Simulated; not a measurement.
SnS2 built on the CdCl2 prototype at its r2SCAN+rVV10 geometry, run in a plane-wave code at 4 levels of theory. Note: simulated data, non-magnetic, for a generated structure that need not be the stable one.

The r2SCAN input:
```yaml
crystal:
  lattice:
    - [1.8307252773, 1.0569697317, 6.017599262]
    - [-1.8307252773, 1.0569697317, 6.017599262]
    - [0.0, -2.1139394633, 6.017599262]
  atoms:
    - { symbol: Sn, position: [0.0, 0.0, 0.0] }
    - { symbol: S, position: [0.2523398436, 0.2523398436, 0.2523398436] }
    - { symbol: S, position: [0.7476601564, 0.7476601564, 0.7476601564] }
kpoints:
  mp_grid: { grid: [8, 8, 8] }
  band_path:
    path:
      - [0.0, 0.0, 0.0]
      - [0.5, 0.5, 0.5]
      - [0.8127655582, 0.1872344418, 0.5]
      - [0.5, -0.1872344418, 0.1872344418]
      - [0.5, 0.0, 0.0]
      - [0.3436172209, -0.3436172209, 0.0]
      - [0.6563827791, 0.0, 0.3436172209]
      - [0.5, 0.0, 0.5]
      - [0.0, 0.15625, -0.15625]
      - [0.0, 0.5, 0.5]
    npoints: 1
hamiltonian:
  xc: r2scan
scf:
  occupations: { method: fixed }
  n_extra_bands: 4
output:
  forces: true
  stress: true
  eigenvalues: true
```

Main results, then, where recorded, the levels near the gap in eV from the Fermi energy (columns number the bands from 0), one row a point of the path (Γ, T, H₂, H₀, L, S₀, S₂, F, Γ–S₀ (0.45), F):
```
Crystal: 3 atoms, lattice volume = 69.865 Å³
Symmetry: 12 space group operations
Space group: R-3m (ITA 166)
```
```
Basis set: ecut = 500 eV, 1779 PW (Γ), FFT grids on a1−a3, a2−a3, a3
Bands: 17, of which v1, the nominal top of the filled ones, is band 13 counted from 1 (12 counted from 0)
k-points: 65 of 512
Free energy (F): -7851.733160 eV
Fermi energy:    5.876933 eV
--- Forces (eV/Å), atoms counted from 1 ---
  atom   1  Sn      0.00000      0.00000      0.00000
  atom   2  S       0.00000      0.00000      0.03617
  atom   3  S       0.00000      0.00000    -0.03617
--- Stress (GPa, compression-positive) ---
        0.881658       0.000000       0.000000
        0.000000       0.881658       0.000000
        0.000000       0.000000       0.850441
  P = ⅓ Tr σ = 0.8713 GPa (8.713 kbar)
```
```tsv
band_10	band_11	band_12	band_13	band_14	band_15
-0.371	-0.371	-0.086	2.377	4.091	5.661
-0.776	-0.267	-0.267	3.421	4.276	5.781
-3.213	-0.861	-0.770	2.900	5.852	7.095
-3.213	-0.861	-0.770	2.900	5.852	7.095
-2.410	-1.218	-0.599	2.106	5.109	7.405
-3.269	-0.885	-0.783	2.936	6.103	6.933
-3.269	-0.885	-0.783	2.936	6.103	6.933
-2.050	-0.328	-0.181	1.420	4.892	6.125
-1.410	-1.158	0.019	3.295	5.961	6.137
-2.050	-0.328	-0.181	1.420	4.892	6.125
```

The r2SCAN gap is indirect, 1.40 eV (Γ–S₀ (0.45 of the way from Γ) to F), below the direct gap of 1.60 eV at F.

**Question.** Another run on the same cell gave
```
Basis set: ecut = 420 eV, 1371 PW (Γ), FFT grids on a1−a3, a2−a3, a3
Bands: 34, of which v1, the nominal top of the filled ones, is band 26 counted from 1 (25 counted from 0)
k-points: 13 of 64
hybrid outer 1: dexx = +1.009e-2 eV, tail = 5.05e-5 eV
hybrid outer 2: dexx = +2.999e-7 eV, tail = 1.68e-7 eV, Δε = 3.16e-3 eV
Free energy (F): -7832.489275 eV
Fermi energy:    5.409444 eV
```
```tsv
band_20	band_21	band_22	band_23	band_24	band_25	band_26	band_27	band_28	band_29	band_30	band_31
-0.254	-0.254	-0.200	-0.200	0.000	0.000	2.983	2.983	4.620	4.620	6.241	6.241
-0.602	-0.602	-0.141	-0.141	-0.088	-0.088	4.109	4.109	4.790	4.790	6.361	6.361
-3.266	-3.266	-0.797	-0.797	-0.692	-0.692	3.642	3.642	6.522	6.522	7.800	7.800
-3.266	-3.266	-0.797	-0.797	-0.692	-0.692	3.642	3.642	6.522	6.522	7.800	7.800
-2.413	-2.413	-1.192	-1.192	-0.471	-0.471	2.796	2.796	5.762	5.762	8.089	8.089
-3.330	-3.330	-0.817	-0.817	-0.709	-0.709	3.679	3.679	6.786	6.786	7.630	7.630
-3.330	-3.330	-0.817	-0.817	-0.709	-0.709	3.679	3.679	6.786	6.786	7.630	7.630
-2.078	-2.078	-0.195	-0.195	-0.092	-0.092	2.083	2.083	5.472	5.472	6.733	6.733
-1.369	-1.369	-1.047	-1.047	0.128	0.128	4.043	4.043	6.551	6.551	6.839	6.839
-2.078	-2.078	-0.195	-0.195	-0.092	-0.092	2.083	2.083	5.472	5.472	6.733	6.733
```
Which level of theory gave it?

**Answer.** It is HSE06+SOC, judged by the exchange loop and the size of the gap (a near hybrid could fit too), with spin-orbit coupling since the bands come doubled, on 4×4×4; the blocks that differ from the first input, but for the band path:
```yaml
kpoints:
  mp_grid: { grid: [4, 4, 4] }
hamiltonian:
  xc: hse06
scf:
  occupations: { method: fixed }
  n_extra_bands: 8
magnetization:
  noncollinear: true
  spin_orbit: true
output:
  eigenvalues: true
```
The HSE06+SOC gap is indirect, 1.95 eV (Γ–S₀ (0.45 of the way from Γ) to F), below the direct gap of 2.17 eV at F.

**Question.** Another run on the same cell gave
```
Basis set: ecut = 420 eV, 1371 PW (Γ), FFT grids on a1−a3, a2−a3, a3
Bands: 17, of which v1, the nominal top of the filled ones, is band 13 counted from 1 (12 counted from 0)
k-points: 32 of 216
hybrid outer 1: dexx = +2.996e-3 eV, tail = 4.71e-6 eV
hybrid outer 2: dexx = +3.436e-8 eV, tail = 7.02e-10 eV, Δε = 1.24e-3 eV, ΔF = 1.26e-3 eV/Å
Free energy (F): -7832.200270 eV
Fermi energy:    5.585672 eV
--- Forces (eV/Å), atoms counted from 1 ---
  atom   1  Sn      0.00000      0.00000      0.00000
  atom   2  S       0.00000      0.00000      0.07473
  atom   3  S       0.00000      0.00000    -0.07473
--- Stress (GPa, compression-positive) ---
        1.133881       0.000000       0.000000
        0.000000       1.133881       0.000000
        0.000000       0.000000       1.169891
  P = ⅓ Tr σ = 1.1459 GPa (11.459 kbar)
```
```tsv
band_10	band_11	band_12	band_13	band_14	band_15
-0.349	-0.349	-0.124	2.806	4.508	6.249
-0.782	-0.240	-0.240	3.936	4.679	6.370
-3.314	-0.905	-0.806	3.507	6.381	7.604
-3.314	-0.905	-0.806	3.507	6.381	7.604
-2.538	-1.290	-0.596	2.679	5.622	7.954
-3.375	-0.930	-0.820	3.544	6.642	7.436
-3.375	-0.930	-0.820	3.544	6.642	7.436
-2.144	-0.316	-0.214	1.977	5.333	6.607
-1.461	-1.170	0.002	3.899	6.487	6.576
-2.144	-0.316	-0.214	1.977	5.333	6.607
```
Which level of theory gave it?

**Answer.** It is DDH-PBE0, judged by the exchange loop and the size of the gap (a near hybrid could fit too), on 6×6×6; the blocks that differ from the first input, but for the band path:
```yaml
crystal:
  # lattice and atoms as above
  host: atoms
kpoints:
  mp_grid: { grid: [6, 6, 6] }
hamiltonian:
  xc:
    exchange: pbe
    correlation: pbe
    exx: { coeff: inverse_dielectric }
```
The DDH-PBE0 gap is indirect, 1.98 eV (Γ–S₀ (0.45 of the way from Γ) to F), below the direct gap of 2.19 eV at F. With the atoms held, the mean pressure is +1.1 GPa (compression positive). The stress of a hybrid is loosely converged here.

**Question.** Another run on the same cell gave
```
Basis set: ecut = 420 eV, 1371 PW (Γ), FFT grids on a1−a2, a2, −a2+a3
Bands: 17, of which v1, the nominal top of the filled ones, is band 13 counted from 1 (12 counted from 0)
k-points: 32 of 216
hybrid outer 1: dexx = +1.523e-2 eV, tail = 5.14e-5 eV
hybrid outer 2: dexx = +8.202e-7 eV, tail = 1.04e-8 eV, Δε = 1.36e-3 eV, ΔF = 7.89e-3 eV/Å
Free energy (F): -7834.304187 eV
Fermi energy:    5.150960 eV
--- Forces (eV/Å), atoms counted from 1 ---
  atom   1  Sn      0.00000      0.00000      0.00000
  atom   2  S       0.00000      0.00000      0.27764
  atom   3  S       0.00000      0.00000    -0.27764
--- Stress (GPa, compression-positive) ---
       -0.266429       0.000000       0.000000
        0.000000      -0.266429       0.000000
        0.000000       0.000000      -0.255754
  P = ⅓ Tr σ = -0.2629 GPa (-2.629 kbar)
```
```tsv
band_10	band_11	band_12	band_13	band_14	band_15
-0.332	-0.332	-0.140	3.520	5.228	7.043
-0.794	-0.217	-0.217	4.680	5.405	7.170
-3.430	-0.937	-0.832	4.251	7.145	8.436
-3.430	-0.937	-0.832	4.251	7.145	8.436
-2.619	-1.344	-0.592	3.381	6.371	8.782
-3.493	-0.960	-0.849	4.289	7.419	8.258
-3.493	-0.960	-0.849	4.289	7.419	8.258
-2.231	-0.303	-0.229	2.652	6.072	7.335
-1.506	-1.179	0.002	4.651	7.286	7.363
-2.231	-0.303	-0.229	2.652	6.072	7.335
```
Which level of theory gave it?

**Answer.** It is PBE0, judged by the exchange loop and the size of the gap (a near hybrid could fit too), on 6×6×6; the blocks that differ from the first input, but for the band path:
```yaml
kpoints:
  mp_grid: { grid: [6, 6, 6] }
hamiltonian:
  xc: pbe0
```
With PBE0 the valence top lies at Γ–S₀ (0.45 of the way from Γ) and the conduction bottom at F, 2.65 eV higher; the smallest vertical gap, at F, is 2.88 eV. The mean stress, -0.3 GPa, is small, and the program warns that its thresholds are loose for a hybrid's stress.

The hybrids run on coarser meshes, which limits their stresses and small splittings of levels.

Totals of different functionals, or with and without spin-orbit coupling, can't be compared.

Only the levels marked +SOC include spin-orbit coupling.

Cost: 8 timed runs behind this (inputs of 3 atoms) needed 3.5 s to 5.8 min of wall time each (median 61 s), on 2 threads of Arm Neoverse V1. For example: PBE band structure, 3.5 s; r2SCAN single point, 7 s; r2SCAN+rVV10 relaxation, 53 s; PBE0 single point, 3.8 min. Launch command: `dft run input.yaml --threads 2 --pin off --max-ram 2211MiB --backend cpu --events-out ev --progress --plain --runs-dir out`. The times give a sense of scale, and aren't a controlled comparison. The machines were shared, so the times are rough. The program was a development build.
